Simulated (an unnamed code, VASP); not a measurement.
# One calculation of C9N, two programs

```
C N
1.0
     7.39800    0.00000    0.00000
    -3.69900    6.40686    0.00000
     0.00000    0.00000   13.00000
C N
18 2
Direct
  0.00653 0.01296 0.06513
  0.22973 0.12588 0.06932
  0.00876 0.34604 0.06670
  0.22824 0.45585 0.06674
  0.00729 0.67600 0.06934
  0.23048 0.78894 0.06519
  0.34344 0.01214 0.06934
  0.56020 0.11760 0.07349
  0.33518 0.34264 0.07355
  0.55839 0.46105 0.10314
  0.34037 0.67904 0.06663
  0.56359 0.79121 0.06679
  0.67342 0.01068 0.06674
  0.89662 0.12284 0.06658
  0.67864 0.34082 0.10301
  0.90184 0.45926 0.07347
  0.67681 0.68430 0.07362
  0.89356 0.78975 0.06936
  0.66812 0.35136 0.22049
  0.56914 0.45018 0.22060
```

Alike in both runs: functional PBE; k mesh 2 × 2 × 1; occupations gaussian, width 0.02 eV; no spin polarisation.

The unnamed code relaxed the structure, and its values are those at the end. VASP's run is a single point on that final structure, the one shown.

|  | VASP | unnamed code |
| --- | --- | --- |
| version | VASP 6.6.1 | unnamed code |
| potentials or method | VASP PAW PBE potentials, release 64 (C, N) | scalar-relativistic, plane waves, PAW |
| plane-wave cutoff (eV) | 520 | 420 |
| valence electrons in the cell | 82 | 82 |

VASP gave:

| Property | Result |
| --- | --- |
| rms of the force components (eV/Å) | 0.043 |

Problem. Which values does the unnamed code return?

Solution. rms of the force components (eV/Å): 0.006.

Caveats: the k mesh is coarse (spacing up to 0.49 Å⁻¹), so the values aren't converged.

Cost of the runs:

|  | unnamed code | VASP |
| --- | --- | --- |
| wall time | 102 s | not given |
| run on | 1 thread | 1 core |
| processor | Intel Xeon Platinum 8488C (Sapphire Rapids) | Intel Xeon Platinum 8488C (Sapphire Rapids) |
| launch command | `dft run input.yaml --threads 1 --pin off --max-ram 3072MiB --backend cpu --events-out ev --progress --plain --runs-dir out` | `mpirun -np 1 vasp_std > vasp.out` |

Each time is that of a single run on a shared host, so it is rough. The unnamed code's time covers its whole relaxation, of 16 steps. The unnamed code was a development build. These times show the scale of the cost.
